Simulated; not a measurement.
Runs of the program on PdAu. The structure is cubic, space group Fm-3m (No. 225). Conventional cell: a = 4.869 Å, b = 4.869 Å, c = 4.869 Å, α = 90.00°, β = 90.00°, γ = 90.00°. Pd (site symmetry m-3m) has 6 Au at 2.43 Å as nearest neighbours. Around Au (site symmetry m-3m) lie 6 Pd at 2.43 Å. The cell was built by a generator and needn't be a form met in nature.

| level | gap on the mesh (eV) | pressure (GPa) | relaxed volume (Å³/atom) |
| --- | --- | --- | --- |
| revPBE+D3(BJ) | none | 0.0 | (b) |
| revPBE+D4 | none | 0.0 | 18.57 |
| PBEsol+D4 | none | 0.0 | (a) |
| PBEsol+D3(BJ) | none | 0.0 | 17.59 |
| BLYP+D3(BJ) | none | 0.0 | 18.76 |
| RPBE+D4 | none | 0.0 | 18.52 |
| RPBE+D3(BJ) | none | 0.0 | 16.06 |

Alike in all rows: task relaxation of cell and atoms; potentials or basis built-in PAW; no spin polarisation; cell relaxed; k mesh 9 × 9 × 9; cutoff (eV) 420; smearing fermi-dirac 0.05 eV.

Question: Estimate the missing entries.

Answer: (a) 17.87; (b) 18.28.

Caveats: the plane-wave basis is chosen anew once the cell has moved, so the energies of steps on either side of that aren't comparable; pairwise dispersion overbinds metals, which lowers pressure and volume; the PAW data sets come from PBE, with cores solved anew for the run's functional, which leaves a small shift of forces and pressure; the volume moved by over 15 % (some runs).

A k mesh can miss the band edges, and the runs leave out spin-orbit coupling on Au, Pd.

A gap of «none» marks a metal or a gap under the smearing width.

Runs at the PBE level aren't shown here.

Wall time of the runs with 2 atoms in the input: RPBE+D3(BJ) cell relaxation, 4.9 s; revPBE+D3(BJ) cell relaxation, 7.7 s; PBEsol+D3(BJ) cell relaxation, 7.7 s; RPBE+D4 cell relaxation, 8.1 s; PBEsol+D4 cell relaxation, 8.3 s; BLYP+D3(BJ) cell relaxation, 8.8 s; revPBE+D4 cell relaxation, 8.9 s. They ran on 2 threads of Arm Neoverse V1. This isn't a like-for-like benchmark. The hosts were shared, and the program was a development build.
